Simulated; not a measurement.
## MgZn3O4 and its competing phases

Method: DFT PBE, scalar-relativistic, plane waves, PAW. Settings: cutoff 420 eV, Γ-centred meshes spaced at most about 0.3 Å⁻¹ (2π included), Gaussian smearing. No spin polarisation.

Formation energies are uncorrected and refer to the elements' standard structures at the same level (O₂ as a molecule).

These are static total energies at zero pressure.

The competitors are the elements and 18 reference phases of this chemical system (from databases or known types, among them Mg15Zn, Mg2Zn, Mg2Zn11, Mg2ZnO3, Mg3Zn, Mg3ZnO4, Mg5Zn, MgO), relaxed at the same level; some compounds that the Crystallography Open Database lists (Mg21Zn25, Mg4Zn7) aren't among them, so the margin is a lower bound.

The candidate was reached from: Mg and Zn ordered on rock salt sites.

```
CELL_PARAMETERS angstrom
4.31330 0.00000 0.00000
0.00000 4.31330 0.00000
0.00000 0.00000 4.31330
ATOMIC_POSITIONS crystal
Mg 0.00000 0.00000 0.00000
Zn 0.50000 0.00000 0.50000
Zn 0.50000 0.50000 0.00000
Zn 0.00000 0.50000 0.50000
O 0.00000 0.50000 0.00000
O 0.50000 0.50000 0.50000
O 0.00000 0.00000 0.50000
O 0.50000 0.00000 0.00000
```

The lowest competing mixture at this composition:

```tsv
phase	space group	source	share of atoms	ΔE_f (eV/atom)
MgO	Fm-3m (No. 225)	Materials Project	0.2500	-2.685
ZnO	P6_3mc (No. 186)	Materials Project	0.7500	-1.424
```

Problem. What are the hull's energy here, the candidate's formation energy and its margin?

Solution. The hull lies at -1.739 eV/atom, the weighted sum of the last column. The candidate has -1.630 eV/atom, which is at least 109 meV/atom above it (110 meV/atom from unrounded values). The candidate matches no cell in the subsets of the Crystallography Open Database and the Materials Project at hand. Checks: no imaginary mode on a 2×2×2 q mesh.
